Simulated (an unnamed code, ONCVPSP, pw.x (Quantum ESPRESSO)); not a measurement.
## Si (Z = 14): does the ONCV potential hold in the solid?

ONCVPSP 4.0.1 input, shortened (lines: element, Z, core and valence counts, functional; n l f; lmax; l rc ep ncon nbas qcut; lloc lpopt rc5 dvloc0; l nproj debl; icmod fcfact rcfact), LDA (Perdew-Wang 92), scalar-relativistic:

```
  Si 14.00    3    2  -001012      upf
    1    0    2.00
    2    0    2.00
    2    1    6.00
    3    0    2.00
    3    1    2.00
    2
    0    1.95    0.00    4    8    3.90
    1    2.40    0.00    4    8    3.00
    2    2.30    0.16    4    9    4.80
    4    5    1.40   -1.00
    0    1    0.80
    1    2    3.30
    2    2    1.10
    1    0.60    0.00
```

Crystal test: sc Si in pw.x 7.5, no spin, 13³ k-points, Fermi–Dirac smearing 0.01 Ry, cutoffs 55/220 Ry. The reference is all-electron LAPW (unnamed code) with the same functional, mesh and smearing; V0 and B0 come from Birch–Murnaghan fits to the pressures at five volumes. Errors are pseudo minus all-electron; Δ is the rms difference of the E(V) curves that follow from these fits, minima aligned, over ±6 % about the mean V0. Mesh and smearing are coarse, so the numbers serve the comparison and aren't converged zero-temperature values; the lattice is a test structure that the element need not adopt.

```
V (Å³/atom)  P all-electron (GPa)  P pseudo (GPa)
     14.919                  6.32            5.44
     15.311                  3.01            2.21
     15.704                  0.11           -0.62
     16.097                 -2.43           -3.10
     16.489                 -4.66           -5.26
```

All-electron: a0 = 2.505 Å (V0 = 15.72 Å³/atom), B0 = 108.0 GPa.

Pseudopotential: mean pressure error (GPa): -0.74; a0 (Å): 2.499; a0 error (%): -0.23; B0 error (%): +0.4; Δ (meV/atom): 2.5.

Problem. At the middle volume, how do free energy and pressure move when the wave cutoff is lowered (ecutrho kept at four times it)?

Solution.

```csv
cutoff (Ry),shift of F (meV/atom),shift of P (GPa)
25,+6.6,-0.12
33,+3.4,+0.02
44,+2.0,-0.06
```

The run at the middle volume (84 k-points, 6 iterations) took about 7.2 s on one core of a shared host (Intel(R) Xeon(R) Platinum 8259CL CPU @ 2.50GHz, 48 threads, 187 GiB, load 32).
